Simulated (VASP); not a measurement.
Sn2Ge:

```
CELL_PARAMETERS angstrom
4.98542 0.00000 0.00000
-2.49271 4.31750 0.00000
0.00000 0.00000 3.57893
ATOMIC_POSITIONS crystal
Sn 0.66667 0.33333 0.50000
Sn 0.33333 0.66667 0.50000
Ge 0.00000 0.00000 0.00000
```

The cell was built by a generator and needn't be a form met in nature.

```yaml
Program: VASP 6.6.1
Task: relaxation of cell and atoms
Functional: PBE
Potentials_or_basis: VASP PAW PBE potentials, release 64 (Sn_d, Ge_d)
Cutoff: 520 eV
k_mesh: 5 × 5 × 6
Occupations: gaussian, width 0.15 eV
Spin: no spin polarisation
```

At the start: pressure 1.4 GPa; volume 25.68 Å³/atom.

Q: How do energy, volume and symmetry change on relaxing?

A: Over 13 steps the energy falls by 142.7 meV/atom and the volume is 25.65 Å³/atom (-0.1 %); space group P6/mmm (No. 191, to 0.05 Å).

Step by step:
| step | energy change (eV) | largest force (eV/Å) | pressure (GPa) | volume (Å³) |
| --- | --- | --- | --- | --- |
| 1 | 0.0000 | 0.0000 | 1.39 | 77.03 |
| 2 | -0.1228 | 0.0000 | -1.62 | 79.46 |
| 3 | -0.1504 | 0.0000 | -1.91 | 80.40 |
| 4 | -0.1991 | 0.0000 | -2.76 | 82.20 |
| 5 | -0.2696 | 0.0000 | -4.48 | 85.52 |
| 6 | -0.2583 | 0.0000 | -4.06 | 84.33 |
| 7 | -0.3411 | 0.0000 | -3.54 | 82.90 |
| 8 | -0.3688 | 0.0000 | -2.94 | 82.02 |
| 9 | -0.3831 | 0.0000 | -2.11 | 80.19 |
| 10 | -0.3833 | 0.0000 | -3.10 | 81.13 |
| 11 | -0.3858 | 0.0000 | -3.11 | 80.66 |
| 12 | -0.4186 | 0.0000 | -1.11 | 78.32 |
| 13 | -0.4281 | 0.0000 | -0.22 | 76.94 |

Final structure:
```
CELL_PARAMETERS angstrom
5.47049 0.00000 0.00000
-2.73525 4.73759 0.00000
0.00000 0.00000 2.96876
ATOMIC_POSITIONS crystal
Sn 0.66667 0.33333 0.50000
Sn 0.33333 0.66667 0.50000
Ge 0.00000 0.00000 0.00000
```

Cost: the PBE cell relaxation behind this (3 atoms in its input) needed 2.2 min of wall time on one MPI rank of AMD EPYC 9R14 (Zen 4). Launch command: `mpirun -np 1 vasp_std > vasp.out`. The host was shared, so the time is rough.
